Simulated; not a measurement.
# GeSe: a single-point run

The task is a single-point run on GeSe. The structure is shown as the input types it. The cell is built on a prototype (rocksalt) and needn't be the phase found in nature.

Computed with an electronic-structure code (density functional or hybrid calculation with the settings of its input, plane waves (as first typed), unless a step's input says otherwise).

7 further runs of the same task are left out: 1 for a known fault of the program, 6 that didn't finish.

### 1 The system as given

The structure is cubic, space group Fm-3m (No. 225). The conventional cell has a = 5.622 Å, b = 5.622 Å, c = 5.622 Å, α = 90.00°, β = 90.00°, γ = 90.00°. Ge (site symmetry m-3m) has 6 Se at 2.81 Å as nearest neighbours. Se (site symmetry m-3m) has 6 Ge at 2.81 Å as nearest neighbours.

As a file:

```
CELL_PARAMETERS angstrom
0.00000 2.81089 2.81089
2.81089 0.00000 2.81089
2.81089 2.81089 0.00000
ATOMIC_POSITIONS crystal
Ge 0.00000 0.00000 0.00000
Se 0.50000 0.50000 0.50000
```

### 2 Running it

File input.yaml:

```yaml
crystal:
  lattice:
    - [0.0, 2.8108905625, 2.8108905625]
    - [2.8108905625, 0.0, 2.8108905625]
    - [2.8108905625, 2.8108905625, 0.0]
  atoms:
    - { symbol: Ge, position: [0.0, 0.0, 0.0] }
    - { symbol: Se, position: [0.5, 0.5, 0.5] }
kpoints:
  mp_grid: { grid: [6, 6, 6] }
hamiltonian:
  xc: pbesol
scf:
  occupations: { method: fermi_dirac, width: 0.02 }
  n_extra_bands: 4
  convergence: { dr2_threshold: 1.0 }
  max_iter: 70
output:
  forces: true
  stress: true
  eigenvalues: true
```

Started as:

```bash
$ dft run input.yaml --threads 4 --pin off --max-ram 3686MiB --backend cpu --events-out ev --progress --plain --runs-dir out
```

**Question.** How will this run end, and is anything wrong with its input?

The run converged and reported no error, with warnings (force scf threshold loose, stress scf threshold loose). Its log warns: «scf.convergence.dr2_threshold = 1e0 eV is looser than this run's default, which is 1e-7 eV or tighter. The error in the forces grows as the threshold's square root ...»

The threshold asked is loose, but the program put off the close and ended at dr2 = 4.6e-10, so little accuracy was lost here.

To check: delete scf.convergence.dr2_threshold (the default then holds).

Of two timed runs behind this (inputs of 2 atoms), the shorter took 0.87 s of wall time and the longer 0.91 s, on 4 threads of Arm Neoverse N1. For example: PBEsol single point, 0.87 s. The hosts were shared with other jobs. The program was a development build.
